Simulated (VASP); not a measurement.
# Input and output of a VASP PBE single-point calculation on InP (strained wurtzite)

INCAR

```
PREC = Accurate
LREAL = .FALSE.
SIGMA = 0.02
GGA = PE
ISMEAR = -1
LWAVE = .FALSE.
LASPH = .TRUE.
NSW = 0
ISIF = 2
EDIFF = 1E-7
ENCUT = 520
NELM = 120
NBANDS = 26
IBRION = -1
LCHARG = .FALSE.
```

KPOINTS

```
KPOINTS created by Atomic Simulation Environment
0
Gamma
12 12 4
0 0 0
```

KPOINTS_OPT

```
special points
6
Reciprocal
0.0000000000 0.0000000000 0.0000000000 1
0.5000000000 0.0000000000 0.0000000000 1
0.3333333333 0.3333333333 0.0000000000 1
0.0000000000 0.0000000000 0.5000000000 1
0.5000000000 0.0000000000 0.5000000000 1
0.3333333333 0.3333333333 0.5000000000 1
```

POSCAR

```
In P
 1.0000000000000000
     4.1702585896824109    0.0000000000288674    0.0000000000000000
    -2.0851292948662055    3.6115498790007994    0.0000000000000000
     0.0000000000000000    0.0000000000000000    6.7764308990000002
 In  P
   2   2
Cartesian
 -0.0000000000166669  2.4076999193434880 -0.0040965764016070
  2.0851292948328721  1.2038499596861780  3.3841188730983931
 -0.0000000000166669  2.4076999193434880  2.5452581635266069
  2.0851292948328721  1.2038499596861780  5.9334736130266057
```

VASP ran with the recommended PBE PAW datasets (36 valence electrons in the cell).

Command

```
mpirun -np 1 vasp_std
```

From OUTCAR

```
k-points           NKPTS =     57   k-points in BZ     NKDIM =     57   number of bands    NBANDS=     26

   NELECT =      36.0000    total number of electrons

   dimension x,y,z NGX =    32 NGY =   32 NGZ =   50
   dimension x,y,z NGXF=    64 NGYF=   64 NGZF=  100

  energy-cutoff  :      520.00
  volume of cell :      102.06
      direct lattice vectors                 reciprocal lattice vectors
     4.170258590  0.000000000  0.000000000     0.239793283  0.138444717  0.000000000
    -2.085129295  3.611549879  0.000000000    -0.000000000  0.276889433  0.000000000
     0.000000000  0.000000000  6.776430899     0.000000000  0.000000000  0.147570309

 k-points in reciprocal lattice and weights: KPOINTS created by Atomic Simulation Env
   0.00000000  0.00000000  0.00000000       0.002
   0.08333333 -0.00000000  0.00000000       0.010
   0.16666667  0.00000000  0.00000000       0.010
   0.25000000 -0.00000000  0.00000000       0.010
   0.33333333  0.00000000  0.00000000       0.010
   0.41666667 -0.00000000  0.00000000       0.010
   0.50000000 -0.00000000  0.00000000       0.005
   0.08333333  0.08333333  0.00000000       0.010
   ...

 E-fermi :   5.4437

 k-point     1 :       0.0000    0.0000    0.0000
  band No.  band energies     occupation
      1      -9.2396      2.00000
      2      -9.1195      2.00000
      3      -9.1120      2.00000
      4      -9.1120      2.00000
      5      -9.0901      2.00000
      6      -9.0901      2.00000
      7      -8.9907      2.00000
      8      -8.9907      2.00000
      9      -8.9566      2.00000
     10      -8.9566      2.00000
     11      -6.3936      2.00000
     12      -4.6697      2.00000
     13      -0.5994      2.00000
     14       4.0275      2.00000
     15       4.0275      2.00000
     16       5.0169      2.00000
     17       5.0649      2.00000
     18       5.0649      2.00000
     19       5.7957      0.00000
     20       6.2011      0.00000
     21       9.0010      0.00000
     22       9.0010      0.00000
     23       9.4117      0.00000
     24      10.5192      0.00000
     25      10.5192      0.00000
     26      12.7984      0.00000

 k-point     2 :       0.0833   -0.0000    0.0000
  band No.  band energies     occupation
      1      -9.2429      2.00000
      2      -9.1226      2.00000
      3      -9.1147      2.00000
      4      -9.1087      2.00000
      5      -9.0863      2.00000
      6      -9.0858      2.00000
      7      -8.9921      2.00000
      8      -8.9905      2.00000
      9      -8.9589      2.00000
     10      -8.9556      2.00000
     11      -6.3242      2.00000
     12      -4.6199      2.00000
     13      -0.5629      2.00000
     14       3.5075      2.00000
     15       3.9063      2.00000
     16       4.3195      2.00000
     17       4.9407      2.00000
     18       4.9919      2.00000
     19       6.4243      0.00000
     20       6.6739      0.00000
     21       8.8459      0.00000
     22       9.1403      0.00000
     23       9.5434      0.00000
     24      10.4368      0.00000
     25      10.7365      0.00000
     26      12.2162      0.00000

 k-point     3 :       0.1667    0.0000    0.0000
  band No.  band energies     occupation
      1      -9.2522      2.00000
      2      -9.1454      2.00000
      3      -9.1073      2.00000
      4      -9.1001      2.00000
      5      -9.0756      2.00000
      6      -9.0744      2.00000
      7      -8.9959      2.00000
      8      -8.9890      2.00000
      9      -8.9652      2.00000
     10      -8.9532      2.00000
     11      -6.1211      2.00000
     12      -4.4797      2.00000
     13      -0.4741      2.00000
     14       2.5970      2.00000
     15       3.2831      2.00000
     16       3.6164      2.00000
     17       4.6996      2.00000
     18       4.7937      2.00000
     19       7.0793      0.00000
     20       7.2594      0.00000
     21       8.8325      0.00000
     22       9.4714      0.00000
     23       9.6717      0.00000
     24      10.5853      0.00000
     25      11.3229      0.00000
     26      11.4789      0.00000

 k-point     4 :       0.2500   -0.0000    0.0000
  band No.  band energies     occupation
      1      -9.2652      2.00000
      2      -9.1761      2.00000
      3      -9.0977      2.00000
      4      -9.0904      2.00000
      5      -9.0602      2.00000
      6      -9.0594      2.00000
      7      -9.0010      2.00000
      8      -8.9845      2.00000
      9      -8.9732      2.00000
     10      -8.9496      2.00000
     11      -5.8011      2.00000
     12      -4.2808      2.00000
     13      -0.4111      2.00000
     14       1.8109      2.00000
     15       2.2742      2.00000
     16       3.2843      2.00000
     17       4.3069      2.00000
     18       4.5377      2.00000
     19       7.2183      0.00000
     20       7.5166      0.00000
     21       9.2053      0.00000
     22       9.6304      0.00000
     23       9.7681      0.00000
     24      11.1522      0.00000
     25      11.4668      0.00000
     26      12.0616      0.00000

 k-point     5 :       0.3333    0.0000    0.0000
  band No.  band energies     occupation
      1      -9.2782      2.00000
      2      -9.2060      2.00000
      3      -9.0889      2.00000
      4      -9.0830      2.00000
      5      -9.0451      2.00000
      6      -9.0445      2.00000
      7      -9.0059      2.00000
      8      -8.9804      2.00000
      9      -8.9768      2.00000
     10      -8.9456      2.00000
     11      -5.3982      2.00000
     12      -4.0936      2.00000
     13      -0.4931      2.00000
     14       1.2254      2.00000
     15       1.5680      2.00000
     16       2.9994      2.00000
     17       3.8236      2.00000
     18       4.3020      2.00000
     19       7.0556      0.00000
     20       7.6471      0.00000
     21       9.0730      0.00000
     22       9.8782      0.00000
     23       9.9599      0.00000
     24      11.5904      0.00000
     25      11.9523      0.00000
     26      12.5438      0.00000

 k-point     6 :       0.4167   -0.0000    0.0000
  band No.  band energies     occupation
      1      -9.2872      2.00000
      2      -9.2276      2.00000
      3      -9.0830      2.00000
      4      -9.0793      2.00000
      5      -9.0354      2.00000
      6      -9.0329      2.00000
      7      -9.0099      2.00000
      8      -8.9849      2.00000
      9      -8.9692      2.00000
     10      -8.9421      2.00000
     11      -4.9877      2.00000
     12      -4.0230      2.00000
     13      -0.6332      2.00000
     14       0.5436      2.00000
     15       1.5521      2.00000
     16       2.8118      2.00000
     17       3.3716      2.00000
     18       4.1410      2.00000
     19       6.9318      0.00000
     20       7.6461      0.00000
     21       8.8752      0.00000
     22       9.8751      0.00000
     23      10.3913      0.00000
     24      11.4555      0.00000
     25      12.3400      0.00000
     26      13.6001      0.00000

 k-point     7 :       0.5000   -0.0000    0.0000
  band No.  band energies     occupation
      1      -9.2904      2.00000
      2      -9.2355      2.00000
      3      -9.0810      2.00000
      4      -9.0783      2.00000
      5      -9.0319      2.00000
      6      -9.0283      2.00000
      7      -9.0118      2.00000
      8      -8.9863      2.00000
      9      -8.9660      2.00000
     10      -8.9407      2.00000
     11      -4.7729      2.00000
     12      -4.0542      2.00000
     13      -0.6575      2.00000
     14       0.2300      2.00000
     15       1.6369      2.00000
     16       2.7467      2.00000
     17       3.1635      2.00000
     18       4.0843      2.00000
     19       6.8880      0.00000
     20       7.6317      0.00000
     21       8.8007      0.00000
     22       9.8628      0.00000
     23      10.7599      0.00000
     24      11.1366      0.00000
     25      12.4735      0.00000
     26      13.9540      0.00000

 k-point     8 :       0.0833    0.0833    0.0000
  band No.  band energies     occupation
      1      -9.2491      2.00000
      2      -9.1382      2.00000
      3      -9.1095      2.00000
      4      -9.1028      2.00000
      5      -9.0794      2.00000
      6      -9.0779      2.00000
      7      -8.9942      2.00000
      8      -8.9902      2.00000
      9      -8.9628      2.00000
     10      -8.9543      2.00000
     11      -6.1879      2.00000
     12      -4.5248      2.00000
     13      -0.4997      2.00000
     14       2.8814      2.00000
     15       3.4624      2.00000
     16       3.7658      2.00000
     17       4.7872      2.00000
     18       4.8079      2.00000
     19       6.9705      0.00000
     20       7.2252      0.00000
     21       8.6761      0.00000
     22       9.3688      0.00000
     23       9.7566      0.00000
     24      10.3563      0.00000
     25      11.1545      0.00000
     26      11.9075      0.00000

 ...

  Total        1.2449748      1.2449748      1.8571867      0.0000000      0.0000000      0.0000000
  in kB       19.5440027     19.5440027     29.1546969      0.0000000      0.0000000      0.0000000
  external PRESSURE =      22.7475675 kB  Pullay stress =       0.0000000 kB

 POSITION                                       TOTAL-FORCE (eV/Angst)
 -----------------------------------------------------------------------------------
     -0.00000      2.40770      6.77233         0.000000     -0.000000     -0.007053
      2.08513      1.20385      3.38412        -0.000000      0.000000     -0.007053
     -0.00000      2.40770      2.54526        -0.000000      0.000000      0.007053
      2.08513      1.20385      5.93347         0.000000      0.000000      0.007053
 -----------------------------------------------------------------------------------
    total drift:                               -0.000000     -0.000000     -0.000442

  FREE ENERGIE OF THE ION-ELECTRON SYSTEM (eV)
  ---------------------------------------------------
  free  energy   TOTEN  =       -16.7663935752 eV

  energy  without entropy=      -16.7663935752  energy(sigma->0) =      -16.76639358
```

| Item | Value |
| --- | --- |
| gap between bands v and c | 0.73 eV |
| least direct gap | 0.73 eV |
| pressure | 2.3 GPa |

Band v is the last that the valence electrons fill when counted band by band, and c is the next.

The run took about 2.4 min on one core of a shared host (Intel Xeon Platinum 8488C) and held 0.34 GiB at most.
